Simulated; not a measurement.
An added Mg started as a split pair with a P atom in zincblende AlP, 65 atoms, charge 0

All numbers come from an electronic-structure code (PAW, plane waves, no spin–orbit coupling) at the single k point (¼, ¼, ¼) without its symmetry partners. The atoms were relaxed with PBEsol in a fixed cell; other functionals are single points on those atoms unless said otherwise. The valence top and gap of the host come from its small cell on a dense mesh, with the band extrema sought between the mesh points, lined up by the mean potential, PBEsol gap 1.45 eV, r²SCAN gap 1.92 eV.

Cell: a = 10.940 Å, b = 10.940 Å, c = 10.940 Å, α = 90.00°, β = 90.00°, γ = 90.00°.

Nearest atoms after relaxation, from the placed atom (for vacancies from the middle of the vacant sites): P at 2.42 Å, P at 2.43 Å, P at 2.43 Å, P at 2.43 Å, Al at 2.83 Å, Al at 2.83 Å, Al at 2.83 Å, Al at 2.88 Å.

Chemical potentials μ are those of reference phases of the elements at zero temperature by the same functional (the usual solids, diamond for C, grey Sn, and the molecules H2, N2, O2, F2, Cl2, Br2 and S8).

| functional | E(defect) − E(host) − Σ nμ + q·E_VBM (eV) | monopole (eV) | alignment (eV) | formation energy at E_F = VBM (eV) | moment (μB) | wall time, shared host |
| --- | --- | --- | --- | --- | --- | --- |
| PBEsol | 2.44 | 0.00 | 0.00 | 2.44 | 0 (no spin) | 16 s on NVIDIA GB300 (relaxation) |

(1) Estimate the formation energy and moment that r²SCAN gives on these atoms.

r²SCAN one-electron levels near the gap (the ten most localised at most), from the host's valence top:

| level (eV) | spin | filling | atoms sharing it | element of the atom with most weight |
| --- | --- | --- | --- | --- |
| -0.20 | both | 2.00 | 49.8 | spread |
| -0.20 | both | 2.00 | 49.8 | spread |
| 2.20 | both | 1.99 | 56.0 | spread |

The runs had no spin polarisation though PBEsol leaves holes or close levels at the Fermi level; a state of higher spin may be lower.

All elements are taken at their own reference at once; growth conditions shift these energies, within the limits that competing phases set.

One k point and a cell of this size can leave errors of several tenths of an eV in such numbers.

Results:

(1) 3.12 eV at E_F = VBM, moment 0 (no spin).
